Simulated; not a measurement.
## Optical constants of Si₂SnGe

Computed with an electronic-structure code, DFT PBE, scalar-relativistic, plane waves, PAW. Settings: 420 eV plane-wave cutoff, Γ-centred 12×12×12 mesh, Fermi-Dirac smearing of 0.15 eV. No spin polarisation.

Relaxed structure:
```xyz
4
Lattice="2.0648 1.1921 6.7625 -2.0648 1.1921 6.7625 0.0000 -2.3843 6.7625" Properties=species:S:1:pos:R:3 pbc="T T T"
Si    0.0000    0.0000    0.1055
Si    0.0000    0.0000   10.0484
Sn    0.0000    0.0000   12.6735
Ge    0.0000    0.0000    2.5321
```

The cell was built by swapping an element in a database structure (itself possibly hypothetical) and relaxing; it need not be the stable form of this composition. In a metal these results depend on the k mesh and the smearing. Spin–orbit coupling is left out, which matters for heavy elements.

Independent-particle response (no local fields, no excitons) on a 18×18×18 mesh, broadened by 0.1 eV; the Drude term is undamped and its weight carries the smearing above, which sets much of it in a semimetal. The run couldn't bound its error over part or most of this range, so small peaks and near ties are unsure. Light polarised along y. ε₁ lacks the small share of bands above those solved.

Q: Tabulate n, κ, the reflectivity and the absorption coefficient against photon energy.

A:
| E (eV) | n | κ | R | α (10⁵ cm⁻¹) |
| --- | --- | --- | --- | --- |
| 0.3 | 1.01 | 1.93 | 0.48 | 0.59 |
| 0.8 | 3.92 | 0.26 | 0.35 | 0.21 |
| 1.3 | 4.67 | 0.31 | 0.42 | 0.41 |
| 1.8 | 4.50 | 1.25 | 0.43 | 2.28 |
| 2.3 | 4.75 | 1.77 | 0.47 | 4.12 |
| 2.8 | 4.63 | 2.20 | 0.49 | 6.25 |
| 3.3 | 4.68 | 3.25 | 0.56 | 10.85 |
| 3.8 | 2.84 | 4.08 | 0.64 | 15.70 |
| 4.3 | 2.02 | 3.50 | 0.62 | 15.27 |
| 4.8 | 1.66 | 3.48 | 0.65 | 16.92 |
| 5.3 | 1.05 | 3.04 | 0.69 | 16.35 |
| 5.8 | 0.84 | 2.66 | 0.68 | 15.66 |
| 6.3 | 0.67 | 2.37 | 0.68 | 15.15 |
| 6.8 | 0.58 | 2.06 | 0.66 | 14.22 |
| 7.3 | 0.63 | 1.96 | 0.61 | 14.48 |
| 7.8 | 0.49 | 1.82 | 0.64 | 14.38 |
| 8.3 | 0.46 | 1.67 | 0.63 | 14.07 |
| 8.8 | 0.39 | 1.55 | 0.64 | 13.87 |

Q: Where is the highest local maximum of ε₂ between 0.3 and 9 eV?

A: At 3.5 eV, where ε₂ = 35.9.

Cost: 1 run of about 12 core-minutes, on AMD EPYC 9R45 (Zen 5) (shared hosts).